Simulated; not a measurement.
Density of states of a CuPt cell (elements on a hcp lattice, relaxed), per eV and atom, broadened by Gaussian smearing of width 0.1 eV and averaged over bins of 0.3 eV, from 8 eV under the Fermi level at most up to where the solved bands end.

Theory: DFT PBE, scalar-relativistic, plane waves, PAW.

Cutoff 420 eV; k points 7×7×4 on the computed 16-atom cell (Γ-centred); Gaussian smearing, width 0.10 eV; no spin polarisation.

```
CELL_PARAMETERS angstrom
2.73679 -4.72893 -0.00707
2.62662 4.66533 0.01416
0.01134 0.01962 8.87834
ATOMIC_POSITIONS crystal
Cu 0.33562 0.17302 0.12413
Cu 0.33464 0.17122 0.62594
Cu 0.83761 0.17567 0.12308
Cu 0.83866 0.17174 0.62658
Cu 0.83873 0.67176 0.62758
Cu 0.66460 0.82286 0.87120
Cu 0.16397 0.82842 0.37693
Cu 0.15680 0.82204 0.87160
Pt 0.33845 0.67850 0.11949
Pt 0.34013 0.67970 0.62918
Pt 0.83797 0.67663 0.12122
Pt 0.66450 0.32432 0.37951
Pt 0.65768 0.31775 0.87025
Pt 0.16293 0.32465 0.37789
Pt 0.15711 0.31582 0.87291
Pt 0.66639 0.82663 0.37775
```

```csv
E − E_F (eV),total,Cu 3d,Pt 5d,Pt 6s,Cu 4s
-7.90,0.114,0.001,0.004,0.063,0.043
-7.60,0.117,0.001,0.007,0.064,0.041
-7.30,0.126,0.002,0.011,0.072,0.039
-7.00,0.177,0.004,0.020,0.090,0.059
-6.70,0.155,0.006,0.027,0.072,0.048
-6.40,0.349,0.017,0.105,0.131,0.091
-6.10,0.449,0.031,0.213,0.105,0.095
-5.80,0.723,0.072,0.412,0.120,0.112
-5.50,0.937,0.115,0.584,0.103,0.127
-5.20,1.029,0.148,0.682,0.077,0.113
-4.90,1.105,0.205,0.751,0.060,0.079
-4.60,1.252,0.276,0.847,0.059,0.055
-4.30,1.362,0.336,0.908,0.053,0.045
-4.00,1.414,0.431,0.883,0.044,0.032
-3.70,1.562,0.576,0.889,0.038,0.030
-3.40,1.505,0.653,0.760,0.034,0.027
-3.10,1.670,0.845,0.733,0.035,0.025
-2.80,2.382,1.496,0.778,0.036,0.036
-2.50,3.022,2.163,0.734,0.036,0.044
-2.20,3.152,2.361,0.672,0.031,0.038
-1.90,2.241,1.680,0.473,0.025,0.024
-1.60,1.643,1.103,0.465,0.023,0.020
-1.30,2.120,1.385,0.678,0.017,0.019
-1.00,1.969,1.003,0.889,0.024,0.028
-0.70,1.874,0.681,1.116,0.026,0.029
-0.40,1.663,0.487,1.084,0.034,0.033
-0.10,0.767,0.176,0.476,0.043,0.045
0.20,0.585,0.095,0.329,0.059,0.063
0.50,0.334,0.043,0.169,0.041,0.042
0.80,0.298,0.038,0.096,0.052,0.054
1.10,0.357,0.041,0.103,0.069,0.071
```

The columns after the total are the largest Löwdin projections on the valence shells of the potentials, so they needn't add up, and the weight of a shell that a potential lacks goes to other orbitals. The cell has no gap on the mesh.

Spin-orbit coupling is left out, which matters for the bands of heavy elements.

Cost: 2 runs of about 24 core-minutes in all (earlier runs that led there not counted), on Intel Xeon Processor @ 2.50GHz (Skylake/Cascade Lake) (shared hosts).